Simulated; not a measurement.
Computed with an electronic-structure code, DFT PBE, scalar-relativistic, plane waves, PAW. Cutoff 420 eV, Γ-centred meshes of about 0.25 Å⁻¹ or finer for metals and 0.3 Å⁻¹ for insulators (2π included), Gaussian smearing. No spin polarisation.

All energies are static (0 K, no zero-point motion).

Two relaxed structures of KTl₃In₃:

A.

```
CELL_PARAMETERS angstrom
6.92829 0.00000 0.00000
-3.46414 6.00007 0.00000
0.00000 0.00000 6.02157
ATOMIC_POSITIONS crystal
K 0.00000 0.00000 0.00000
Tl 0.50000 0.00000 0.00000
Tl 0.00000 0.50000 0.00000
Tl 0.50000 0.50000 0.00000
In 0.50000 0.00000 0.50000
In 0.00000 0.50000 0.50000
In 0.50000 0.50000 0.50000
```

B.

```
CELL_PARAMETERS angstrom
3.35902 1.93933 5.95419
-3.35902 1.93933 5.95419
0.00000 -3.87866 5.95419
ATOMIC_POSITIONS crystal
K 0.50000 0.50000 0.50000
Tl 0.50000 0.50000 0.00000
Tl 0.00000 0.50000 0.50000
Tl 0.50000 0.00000 0.50000
In 0.00000 0.00000 0.00000
In 0.82906 0.82906 0.82906
In 0.17094 0.17094 0.17094
```

Question: Which form is favoured at zero pressure, and by what margin per atom?

Answer: B is lower, by 30 meV/atom. A has space group P6/mmm (No. 191), 35.8 Å³/atom and no gap on its mesh; B has space group R-3m (No. 166), 33.2 Å³/atom and no gap. Counting all near atoms (those within 1.25 times the shortest distance at each site; a plus sign parts nearer from farther groups; a slash parts the counts of unlike sites), A has K 6, Tl 2+6, In 2+4 and B has K 12, Tl 10, In 1+3/2+6. The denser one is the lower, and pressure would at first widen the difference. Even the lower one lies +0.06 eV/atom against the reference forms of the elements (uncorrected), so neither is stable at this level. In A, K is surrounded by 6 Tl at 3.46 Å; Tl is surrounded by 2 In at 3.01 Å, 2 K at 3.46 Å and 4 Tl at 3.46 Å; around In lie 2 Tl at 3.01 Å and 4 In at 3.46 Å. In B, K has 6 Tl at 3.55 Å and 6 In at 3.88 Å; around Tl lie 4 Tl at 3.36 Å, 4 In at 3.36–3.49 Å and 2 K at 3.55 Å; around In on a site of symmetry -3m lie 2 In at 3.05 Å and 6 Tl at 3.36 Å; 1 more site not described. Both come from trial cells of a structure search, whose lowest cell (Pm, 33.7 Å³/atom) lies 103 meV/atom below the lower of the two.

These runs have no spin–orbit coupling, which can matter for Tl. Cells relaxed within their symmetry can be saddle points. Some structure types and database cells were kept out of the candidates from the start, so a known form may be missing.

Cost: 3 of the runs behind this (PBE cell relaxation; inputs of 7 atoms) needed 43 s to 8.5 min of wall time each, on one thread of Intel Xeon 6975P-C (Granite Rapids). Launch command: `dft run input.yaml --threads 1 --pin off --max-ram 2560MiB --backend cpu --events-out ev --progress --plain --runs-dir out`. The hosts were shared, so the times are rough. The program was a development build.
